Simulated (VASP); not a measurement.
Wanted: the native input for a VASP 6.6.1 run.

* Task: single point
* Functional: PBE
* Potentials or basis: VASP PAW PBE potentials, release 64 (Cs_sv, Hg, S)
* Cutoff: 520 eV
* k mesh: 6 × 6 × 2
* Occupations: gaussian, width 0.1 eV
* Spin: no spin polarisation
* Dipole correction: no
* Further INCAR settings: ALGO = Fast; EDIFF = 1e-07; NBANDS = 36

The structure of CsHgS lies in POSCAR:

```
CsHgS
1.0
    4.9120684341      0.0000000000      0.0000000000
   -2.4560342171      4.2539760491      0.0000000000
    0.0000000000      0.0000000000     10.4003721859
Cs Hg S
2 2 2
Direct
    0.0000000000      0.0000000000      0.5000000000
    0.0000000000      0.0000000000      0.0000000000
    0.6666666667      0.3333333333      0.2500000000
    0.6666666667      0.3333333333      0.7500000000
    0.3333333333      0.6666666667      0.2500000000
    0.3333333333      0.6666666667      0.7500000000
```

The cell was built by a generator and needn't be a form met in nature.

The cell isn't the ideal one: cell x2.

These files were run (other wordings do the same):

INCAR

```
ALGO = Fast ; EDIFF = 1E-7
ENCUT = 520 ; GGA = PE
ISIF = 2 ; ISMEAR = 0
LASPH = True ; LCHARG = False
LREAL = False ; LWAVE = False
NBANDS = 36 ; NELM = 100
PREC = Accurate ; SIGMA = 0.1
```

KPOINTS

```
k-points
0
Gamma
  6 6 2
```

Potentials or basis: VASP PAW PBE potentials, release 64 (Cs_sv, Hg, S).

The run is started by

```bash
$ cat potpaw_PBE.64/Cs_sv/POTCAR potpaw_PBE.64/Hg/POTCAR potpaw_PBE.64/S/POTCAR > POTCAR
$ mpirun -np 1 vasp_std > vasp.out
```

It gave:

- Pressure: 0.1 GPa
- Band gap on the k mesh: none (metal or under the smearing width)

Run time: 5.2 min on 1 thread of Intel(R) Xeon(R) Platinum 8375C CPU @ 2.90GHz (Ice Lake), on a shared host, peak memory 0.41 GiB.
